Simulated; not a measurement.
## What DFT gives for Y2In8Rh

```xyz
11
Lattice="4.5246 0.0000 0.0000 0.0116 11.8964 0.0000 0.0000 0.0000 19.3687" Properties=species:S:1:pos:R:3 pbc="T T T"
Rh    0.0880   11.8459    8.5276
Y     0.0120    3.6416    8.6180
Y     4.4654    8.2805    8.5474
In    4.4725    5.8378   10.7774
In    2.3317    5.9875    8.5239
In    4.4690    1.4824   10.8363
In    2.3115    1.4601    8.5000
In    4.5132   10.5662   10.8687
In    2.2457   10.4534    8.5218
In    2.2408    3.6233   10.8240
In    2.2252    8.2775   10.8451
```

Method: PBE, with U_eff = 2.13 eV on Rh d (all-electron-ortho-atomic projectors), dipole correction along c, collinear spin; PAW, plane waves to 420 eV, 4×2×1 (shifted by 0, 0.5, 0 steps) mesh, fermi-dirac occupations (width 0.1 eV), atoms fixed.

The state carries no moments; the state need not be the lowest.

Task: How is the charge shared?

Result: Bader charges in e: Y +1.37, In -0.83 to +0.07, Rh -0.97. In the mean Y gives up most and Rh takes most.

Task: Is there a gap?

Result: It is a metal, with about 8.8 states/eV a cell as the mean within 0.25 eV of the Fermi level, mostly In p (55 %) and Y d (26 %).

Task: Which atom feels the largest force, and which way?

Result: The largest is on In9: 0.92 eV/Å, components (0.57, -0.47, -0.55). It makes 143° with the line to a nearest neighbour, Rh1 at 2.57 Å, pointing away from it.

Task: What do density and ELF say about some of the short contacts?

Result: Rh–In at 2.57 Å: least valence density 0.43 e/Å³ and ELF 0.27 there. In–In at 2.81 Å: least valence density 0.28 e/Å³ and ELF 0.37 there. Y–In at 3.08 Å: least valence density 0.17 e/Å³ and ELF 0.18 there. Both are smooth PAW fields, read partly inside the augmentation spheres.

Origin: a slab in vacuum, so it need not be a known compound. Caveats: the exchange-correlation potential is rough where the density is thin; the k mesh is coarse if the cell is a metal; stress is the mean over slab and vacuum.

The run behind this (11 atoms in its input) took 85 s (wall time) on 4 threads (processor not recorded). The program was a development build.
